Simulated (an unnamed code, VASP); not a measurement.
# BeTe in VASP and in the unnamed code

```
CELL_PARAMETERS angstrom
4.02000 0.00000 0.00000
-2.01000 3.48142 0.00000
0.00000 0.00000 28.00000
ATOMIC_POSITIONS crystal
Be 0.33333 0.66667 0.51530
Te 0.66667 0.33333 0.48470
```

Alike in both runs: task single point; functional PBE; dispersion D3(BJ); k mesh 9 × 9 × 1; occupations gaussian, width 0.02 eV; no spin polarisation.

|  | VASP | unnamed code |
| --- | --- | --- |
| version | VASP 6.6.1 | unnamed code |
| potentials or method | VASP PAW PBE potentials, release 64 (Be, Te) | scalar-relativistic, plane waves, PAW |
| plane-wave cutoff (eV) | 520 | 420 |
| valence electrons in the cell | 8 | 18 |

|  | VASP | unnamed code | unnamed code less VASP |
| --- | --- | --- | --- |
| gap on the k mesh at the Fermi level (eV) | 2.10 | 2.10 | -0.004 |
| least direct gap on the mesh (eV) | 2.42 | 2.42 | 0.000 |
| rms of the force components (eV/Å) | 0.834 | 0.843 | +0.0090 |

Atom by atom the forces differ by 0.009 eV/Å (rms over components). The functional is the same, so the differences come from potentials, cutoffs and numerics. The two sets of potentials don't hold the same shells in valence.

Caveats: spin-orbit coupling is left out, which moves the levels of the heavy elements. PBE gaps usually lie below the measured ones, often by a third to a half.

Time and hardware:

|  | VASP | unnamed code |
| --- | --- | --- |
| wall time | not given | 7.8 s |
| run on | 1 core | 1 thread |
| processor | Intel Xeon Platinum 8488C (Sapphire Rapids) | Arm Neoverse V1 |
| launch command | `mpirun -np 1 vasp_std > vasp.out` | `dft run input.yaml --threads 1 --pin off --max-ram 3072MiB --backend cpu --events-out ev --progress --plain --runs-dir out` |

Each time is that of a single run on a shared host, so it is rough. A run may also have computed things that aren't shown. The unnamed code was a development build.
